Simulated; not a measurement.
Steps from a short run of molecular dynamics on a 2×2×2 supercell (16 atoms) of GaP (CsCl type), relaxed with r2SCAN; forces from PBEsol in a PAW code, 2×2×2 mesh, Fermi-Dirac smearing of 0.039 eV, constant energy and volume (NVE), started at 450 K. Spin polarisation is off, nuclei are classical, and the run is far too short for thermal averages. The structure comes from a prototype and may be hypothetical.

Cell vectors in Å:
```
6.3729 0.0000 0.0000
0.0000 6.3729 0.0000
0.0000 0.0000 6.3729
```

Q: At 60 fs positions (Å), velocities (Å/fs) and forces (eV/Å) are
```
Ga  0.0026 -0.0061 -0.0820    0.0003 -0.0019 -0.0004   -0.0275 -0.3975  0.2650
P   1.4976  1.5399  1.6174   -0.0030  0.0033 -0.0017   -0.4779  1.0984 -0.2268
Ga  0.1047  0.0649  3.0792    0.0003  0.0001 -0.0022   -0.3515 -0.3096 -0.0925
P   1.5328  1.2968  4.7796    0.0061 -0.0080  0.0009    0.9754 -0.4483  0.1408
Ga  0.1511  3.1838  0.0362   -0.0002 -0.0003  0.0018   -0.7998 -0.2886  0.4945
P   1.9287  5.0080  1.4371    0.0091  0.0056 -0.0031    0.0044 -0.3762  0.6225
Ga -0.0704  3.3261  3.1288   -0.0007  0.0014 -0.0005    0.4246 -0.5637  0.1734
P   1.2834  4.6040  4.7871   -0.0087 -0.0022 -0.0021   -0.3651  0.1453 -0.3610
Ga  3.2183 -0.0065  0.0463   -0.0036 -0.0006  0.0023   -0.8519  0.3843 -0.0634
P   4.5133  1.4424  1.4147   -0.0031  0.0003 -0.0009    0.2325  0.4765  0.0916
Ga  3.3515 -0.0179  3.2891    0.0017  0.0003  0.0009   -0.3798  0.1821 -0.1414
P   4.7661  1.5879  5.1617    0.0031  0.0069  0.0045    0.6162  0.6794  0.0297
Ga  2.9703  3.1241 -0.1026   -0.0023 -0.0008 -0.0009    0.3163  0.0904  0.2480
P   5.0481  4.7292  1.6551    0.0095 -0.0005 -0.0014    0.6914  0.1756 -0.5039
Ga  3.2858  3.2357  3.1824    0.0012  0.0002 -0.0005   -0.2988 -0.1178 -0.2404
P   4.3177  4.9269  5.0178   -0.0058 -0.0016  0.0028    0.2915 -0.7303 -0.4362
```
Where are the atoms one step (3 fs) later, and what forces do they feel?

A:
```
Ga  0.0037 -0.0120 -0.0829   -0.0303 -0.3579  0.2347
P   1.4879  1.5514  1.6120   -0.5303  1.1714 -0.1854
Ga  0.1055  0.0648  3.0724   -0.3162 -0.2759 -0.0612
P   1.5526  1.2721  4.7825    0.9792 -0.4303  0.1339
Ga  0.1500  3.1827  0.0420   -0.7800 -0.3044  0.4906
P   1.9559  5.0242  1.4286   -0.1550 -0.6368  0.8627
Ga -0.0722  3.3299  3.1273    0.4505 -0.6770  0.2011
P   1.2568  4.5977  4.7802   -0.3280  0.1728 -0.3501
Ga  3.2069 -0.0081  0.0531   -0.6374  0.5648 -0.2843
P   4.5043  1.4438  1.4121    0.1971  0.4800  0.0901
Ga  3.3563 -0.0168  3.2918   -0.3661  0.1872 -0.1222
P   4.7764  1.6095  5.1753    0.6377  0.6159  0.0424
Ga  2.9637  3.1218 -0.1053    0.2710  0.0925  0.2472
P   5.0776  4.7281  1.6501    0.6187  0.2252 -0.5480
Ga  3.2893  3.2361  3.1807   -0.3170 -0.1128 -0.2567
P   4.3007  4.9211  5.0258    0.3061 -0.7148 -0.4948
```
The temperature goes from 548.5 to 592.1 K.

Q: At 66 fs positions (Å), velocities (Å/fs) and forces (eV/Å) are
```
Ga  0.0047 -0.0184 -0.0835    0.0003 -0.0022 -0.0002   -0.0354 -0.3117  0.1958
P   1.4767  1.5662  1.6061   -0.0040  0.0055 -0.0020   -0.5776  1.1977 -0.1261
Ga  0.1059  0.0645  3.0656    0.0001 -0.0002 -0.0023   -0.2735 -0.2286 -0.0268
P   1.5752  1.2463  4.7858    0.0080 -0.0088  0.0012    0.9722 -0.3708  0.1184
Ga  0.1479  3.1812  0.0483   -0.0009 -0.0006  0.0022   -0.7471 -0.3043  0.4629
P   1.9827  5.0387  1.4226    0.0088  0.0044 -0.0015   -0.3143 -0.9275  1.1184
Ga -0.0735  3.3329  3.1261   -0.0003  0.0008 -0.0004    0.4545 -0.7966  0.2321
P   1.2293  4.5919  4.7724   -0.0093 -0.0018 -0.0028   -0.2826  0.1961 -0.3268
Ga  3.1947 -0.0090  0.0596   -0.0042 -0.0001  0.0021   -0.3916  0.7534 -0.5306
P   4.4959  1.4466  1.4097   -0.0027  0.0012 -0.0007    0.1481  0.4724  0.1119
Ga  3.3606 -0.0156  3.2943    0.0014  0.0005  0.0008   -0.3382  0.1889 -0.1090
P   4.7884  1.6328  5.1891    0.0043  0.0080  0.0046    0.6446  0.5441  0.0383
Ga  2.9574  3.1196 -0.1077   -0.0021 -0.0007 -0.0007    0.2143  0.0919  0.2392
P   5.1089  4.7276  1.6436    0.0107  0.0000 -0.0024    0.5248  0.2728 -0.5765
Ga  3.2924  3.2363  3.1786    0.0010  0.0001 -0.0008   -0.3235 -0.1083 -0.2639
P   4.2846  4.9133  5.0323   -0.0052 -0.0029  0.0019    0.3252 -0.6696 -0.5574
```
Where are the atoms one step (3 fs) later, and what forces do they feel?

A:
```
Ga  0.0056 -0.0252 -0.0839   -0.0421 -0.2561  0.1514
P   1.4639  1.5843  1.5998   -0.6201  1.1817 -0.0509
Ga  0.1060  0.0638  3.0588   -0.2239 -0.1679  0.0075
P   1.6004  1.2194  4.7895    0.9437 -0.2751  0.0916
Ga  0.1448  3.1793  0.0553   -0.6997 -0.2889  0.4134
P   2.0086  5.0505  1.4197   -0.4556 -1.2250  1.3707
Ga -0.0742  3.3349  3.1251    0.4386 -0.9185  0.2572
P   1.2010  4.5867  4.7636   -0.2210  0.2194 -0.2778
Ga  3.1820 -0.0089  0.0654   -0.1361  0.9341 -0.7830
P   4.4879  1.4508  1.4076    0.0953  0.4547  0.1530
Ga  3.3644 -0.0141  3.2968   -0.2996  0.1840 -0.1029
P   4.8023  1.6576  5.2029    0.6363  0.4548  0.0198
Ga  2.9514  3.1175 -0.1098    0.1489  0.0906  0.2259
P   5.1416  4.7279  1.6355    0.4175  0.3187 -0.5897
Ga  3.2952  3.2365  3.1761   -0.3241 -0.1049 -0.2638
P   4.2694  4.9036  5.0372    0.3418 -0.6015 -0.6223
```
The temperature goes from 636.9 to 682.5 K.

Q: At 72 fs positions (Å), velocities (Å/fs) and forces (eV/Å) are
```
Ga  0.0065 -0.0322 -0.0841    0.0003 -0.0024  0.0000   -0.0505 -0.1876  0.1021
P   1.4494  1.6057  1.5934   -0.0051  0.0077 -0.0021   -0.6501  1.1217  0.0372
Ga  0.1058  0.0629  3.0519   -0.0001 -0.0003 -0.0023   -0.1726 -0.0952  0.0386
P   1.6284  1.1918  4.7934    0.0097 -0.0093  0.0013    0.8765 -0.1456  0.0575
Ga  0.1409  3.1771  0.0627   -0.0014 -0.0008  0.0026   -0.6384 -0.2587  0.3444
P   2.0332  5.0589  1.4206    0.0079  0.0021  0.0011   -0.5620 -1.4991  1.5934
Ga -0.0744  3.3357  3.1245    0.0000  0.0001 -0.0001    0.4037 -1.0352  0.2669
P   1.1721  4.5820  4.7540   -0.0097 -0.0014 -0.0033   -0.1366  0.2435 -0.1913
Ga  3.1691 -0.0077  0.0703   -0.0043  0.0006  0.0014    0.1067  1.0839 -1.0089
P   4.4801  1.4561  1.4060   -0.0026  0.0020 -0.0005    0.0541  0.4300  0.2026
Ga  3.3679 -0.0124  3.2991    0.0011  0.0006  0.0007   -0.2533  0.1684 -0.1052
P   4.8180  1.6837  5.2168    0.0055  0.0089  0.0046    0.6140  0.3384 -0.0105
Ga  2.9455  3.1155 -0.1116   -0.0019 -0.0006 -0.0006    0.0780  0.0910  0.2078
P   5.1755  4.7291  1.6257    0.0114  0.0006 -0.0035    0.2985  0.3636 -0.5877
Ga  3.2975  3.2365  3.1734    0.0007  0.0000 -0.0010   -0.3221 -0.1018 -0.2604
P   4.2551  4.8921  5.0405   -0.0046 -0.0040  0.0008    0.3541 -0.5172 -0.6862
```
Where are the atoms one step (3 fs) later, and what forces do they feel?

A:
```
Ga  0.0073 -0.0396 -0.0841   -0.0610 -0.1030  0.0465
P   1.4331  1.6303  1.5871   -0.6580  1.0144  0.1382
Ga  0.1054  0.0620  3.0451   -0.1232 -0.0133  0.0674
P   1.6587  1.1637  4.7974    0.7595  0.0185  0.0201
Ga  0.1362  3.1745  0.0706   -0.5655 -0.2141  0.2574
P   2.0562  5.0632  1.4261   -0.6146 -1.7183  1.7591
Ga -0.0741  3.3353  3.1242    0.3503 -1.1411  0.2555
P   1.1428  4.5781  4.7439   -0.0318  0.2694 -0.0688
Ga  3.1564 -0.0051  0.0739    0.3169  1.1766 -1.1717
P   4.4725  1.4627  1.4049    0.0310  0.4023  0.2478
Ga  3.3711 -0.0104  3.3013   -0.2002  0.1417 -0.1178
P   4.8354  1.7108  5.2307    0.5792  0.1924 -0.0482
Ga  2.9398  3.1136 -0.1131    0.0063  0.0919  0.1849
P   5.2102  4.7313  1.6142    0.1691  0.4049 -0.5717
Ga  3.2994  3.2363  3.1703   -0.3196 -0.0983 -0.2566
P   4.2419  4.8793  5.0418    0.3616 -0.4239 -0.7419
```
The temperature goes from 729.2 to 776.9 K.

Q: At 78 fs the positions in Å are
```
Ga   0.008  -0.047  -0.084
P    1.415   1.658   1.581
Ga   0.105   0.061   3.038
P    1.691   1.136   4.802
Ga   0.131   3.172   0.079
P    2.077   5.063   1.436
Ga  -0.073   3.333   3.124
P    1.113   4.575   4.734
Ga   3.144  -0.001   0.076
P    4.465   1.470   1.405
Ga   3.374  -0.008   3.303
P    4.854   1.738   5.244
Ga   2.934   3.112  -0.114
P    5.245   4.735   1.601
Ga   3.301   3.236   3.167
P    4.230   4.865   5.041
```
What are the forces, and how far does the free energy (smearing included) lie above that of step 0, with the atoms on their sites?

A: -45.6 meV an atom; forces in eV/Å:
```
Ga  -0.073  -0.001  -0.017
P   -0.641   0.860   0.255
Ga  -0.074   0.072   0.098
P    0.594   0.219  -0.024
Ga  -0.484  -0.153   0.152
P   -0.593  -1.855   1.848
Ga   0.279  -1.233   0.223
P    0.080   0.299   0.077
Ga   0.480   1.188  -1.239
P    0.017   0.372   0.282
Ga  -0.138   0.107  -0.143
P    0.532   0.025  -0.089
Ga  -0.062   0.090   0.157
P    0.036   0.437  -0.544
Ga  -0.317  -0.095  -0.253
P    0.362  -0.331  -0.784
```

Q: At 84 fs the positions in Å are
```
Ga   0.009  -0.062  -0.084
P    1.373   1.719   1.572
Ga   0.103   0.059   3.025
P    1.761   1.082   4.809
Ga   0.118   3.166   0.096
P    2.115   5.046   1.473
Ga  -0.071   3.325   3.125
P    1.056   4.571   4.714
Ga   3.121   0.011   0.076
P    4.450   1.489   1.406
Ga   3.380  -0.004   3.307
P    4.897   1.793   5.271
Ga   2.922   3.109  -0.117
P    5.316   4.745   1.571
Ga   3.303   3.235   3.159
P    4.208   4.835   5.033
```
What are the forces, and how far does the free energy (smearing included) lie above that of step 0, with the atoms on their sites?

A: -56.7 meV an atom; forces in eV/Å:
```
Ga  -0.089   0.236  -0.168
P   -0.538   0.427   0.540
Ga   0.019   0.222   0.165
P    0.149   0.710  -0.173
Ga  -0.305   0.036  -0.111
P   -0.290  -1.818   1.787
Ga   0.079  -1.353   0.115
P    0.260   0.378   0.400
Ga   0.659   0.914  -0.993
P   -0.036   0.275   0.331
Ga   0.032   0.018  -0.244
P    0.397  -0.321  -0.196
Ga  -0.177   0.084   0.087
P   -0.194   0.456  -0.454
Ga  -0.296  -0.081  -0.241
P    0.329  -0.182  -0.845
```

Q: At 108 fs positions (Å), velocities (Å/fs) and forces (eV/Å) are
```
Ga  0.0117 -0.0953 -0.1023    0.0002  0.0003 -0.0019    0.1562  1.4147 -0.9392
P   1.1789  1.9451  1.6297   -0.0068  0.0049  0.0071    0.8575 -1.9350  1.2656
Ga  0.1010  0.0687  2.9840    0.0000  0.0011 -0.0012    0.0855  0.4131  0.3890
P   1.9885  1.0053  4.7935    0.0046  0.0040 -0.0035   -1.6005  2.1599 -0.8480
Ga  0.0617  3.1590  0.1456   -0.0021  0.0012  0.0010    0.4465  1.1876 -0.7595
P   2.2738  4.8399  1.7559    0.0080 -0.0090  0.0122    0.2265  0.8159 -0.8930
Ga -0.0684  3.2275  3.1289   -0.0008 -0.0057  0.0002   -0.8032 -0.5144  0.3050
P   0.8656  4.6065  4.7028   -0.0062  0.0034  0.0022    0.4253  0.4517  0.5303
Ga  3.0677  0.0728  0.0651   -0.0007  0.0012  0.0013    0.9192 -1.3508  1.7070
P   4.3769  1.5784  1.4612   -0.0041  0.0037  0.0045   -0.4285 -0.0725  0.6702
Ga  3.4145  0.0114  3.2992    0.0025  0.0004 -0.0015    0.8068 -0.1676 -0.8036
P   5.0841  1.9331  5.3211    0.0070  0.0007 -0.0021   -0.4406 -1.7800 -1.5942
Ga  2.8648  3.1003 -0.1233   -0.0027 -0.0002 -0.0003   -0.1027  0.1380 -0.0759
P   5.5493  4.8272  1.4314    0.0066  0.0039 -0.0038   -1.1455 -0.0933  1.2239
Ga  3.3002  3.2256  3.1175   -0.0001 -0.0009 -0.0019    0.3184 -0.6525  0.0838
P   4.1577  4.7014  4.9161   -0.0010 -0.0056 -0.0068    0.2791 -0.0147 -0.2614
```
Where are the atoms one step (3 fs) later, and what forces do they feel?

A:
```
Ga  0.0123 -0.0936 -0.1086    0.1756  1.5238 -0.9824
P   1.1596  1.9570  1.6527    1.0242 -2.0884  1.0432
Ga  0.1012  0.0722  2.9805    0.0876  0.3564  0.4195
P   2.0002  1.0204  4.7817   -1.4870  2.0671 -0.7268
Ga  0.0557  3.1634  0.1481    0.5298  1.1536 -0.7197
P   2.2981  4.8139  1.7914    0.0085  1.1626 -1.2615
Ga -0.0712  3.2101  3.1295   -0.9091 -0.2347  0.5555
P   0.8476  4.6172  4.7101    0.4189  0.3845  0.3587
Ga  3.0661  0.0756  0.0702    0.8365 -1.3639  1.6367
P   4.3638  1.5892  1.4757   -0.4280 -0.1026  0.6305
Ga  3.4225  0.0124  3.2943    0.8095 -0.1564 -0.7419
P   5.1045  1.9328  5.3126   -0.4878 -1.8391 -1.6592
Ga  2.8567  3.0999 -0.1244   -0.0629  0.1573 -0.0946
P   5.5675  4.8388  1.4218   -1.2273 -0.1560  1.4176
Ga  3.3003  3.2224  3.1117    0.4366 -0.8757  0.2548
P   4.1551  4.6846  4.8954    0.2752  0.0114 -0.1304
```
The temperature goes from 773.9 to 757.1 K.

Time and hardware: the PBEsol dynamics run behind this (16 atoms in its input) took 84 s on 4 threads of Arm Neoverse V2, with a peak memory of 0.93 GiB. Command: `dft run input.yaml --threads 4 --pin off --max-ram 3686MiB --backend cpu --events-out ev --progress --plain --runs-dir out`. The host was shared, and the program was a development build.
